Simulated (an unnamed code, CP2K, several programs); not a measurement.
Energy against volume for CaTiO3, cubic perovskite, at fixed shape and fractional coordinates, computed by several methods (PBE and r2SCAN, where shown, with plane waves in the unnamed code); the cell shown is that of r2SCAN. It is cubic, Pm-3m (No. 221); conventional cell a = 3.852 Å, 11.43 Å³ an atom. Around Ca lie 12 O at 2.72 Å; around Ti lie 6 O at 1.93 Å; around O lie 2 Ti at 1.93 Å and 4 Ca at 2.72 Å. Spin-unpolarised throughout. Whether this structure exists isn't addressed. Energies count from each curve's lowest point; fits are third-order Birch-Murnaghan.

Space group Pm-3m (No. 221). a = 3.852 Å, b = 3.852 Å, c = 3.852 Å, α = 90.00°, β = 90.00°, γ = 90.00°
```csv
atom,site,symmetry,x,y,z
Ca,1a,m-3m,0.0000,0.0000,0.0000
Ti,1b,m-3m,0.5000,0.5000,0.5000
O,3c,4/mm.m,0.5000,0.5000,0.0000
```

r2SCAN, on the shape of its own relaxed cell:

| V (Å³/atom) | E (meV/atom) |
| --- | --- |
| 10.745 | 28.01 |
| 11.088 | 6.66 |
| 11.431 | 0.00 |
| 11.774 | 5.86 |
| 12.117 | 22.44 |

V₀ = 11.43 Å³ an atom and B₀ = 195 GPa.

PBE/SZV (CP2K), on the shape of the cell shown:

| V (Å³/atom) | E (meV/atom) |
| --- | --- |
| 10.060 | 288.73 |
| 10.745 | 118.93 |
| 11.431 | 29.92 |
| 12.117 | 0.00 |
| 12.803 | 13.46 |

V₀ = 12.22 Å³ an atom and B₀ = 172 GPa.

Question: PBE, on the shape of its own relaxed cell, gives

| V (Å³/atom) | E (meV/atom) |
| --- | --- |
| 11.000 | 25.88 |
| 11.351 | 6.10 |
| 11.702 | 0.00 |
| 12.053 | 5.52 |
| 12.404 | 20.86 |

What equilibrium volume and bulk modulus follow?

Answer: V₀ = 11.70 Å³ an atom and B₀ = 176 GPa.

PBE/DZVP (CP2K), on the shape of the cell shown:
```tsv
V (Å³/atom)	E (meV/atom)
10.060	170.85
10.745	50.36
11.431	0.00
12.117	1.11
12.803	40.07
```
V₀ = 11.75 Å³ an atom and B₀ = 177 GPa.

light PBE (260 eV and a coarse mesh), on the shape of the cell shown:
```csv
V (Å³/atom),E (meV/atom)
10.517,67.77
10.974,28.60
11.431,0.00
11.889,12.79
12.346,64.17
12.803,100.31
```
The points scatter about the fit by more than 0.3 meV an atom, since at so low a cutoff the number of plane waves jumps with the volume, so no fit is quoted.

Wall time of the runs with 5 atoms in the input, where recorded: PBE single point in the unnamed code (11 runs), 0.5 to 1.2 s each; r2SCAN single point in the unnamed code (5 runs), 2.9 to 3 s each. They ran on 2 threads of Arm Neoverse V1. The times give a sense of scale, and aren't a controlled comparison. The hosts were shared with other jobs. The unnamed code was a development build.
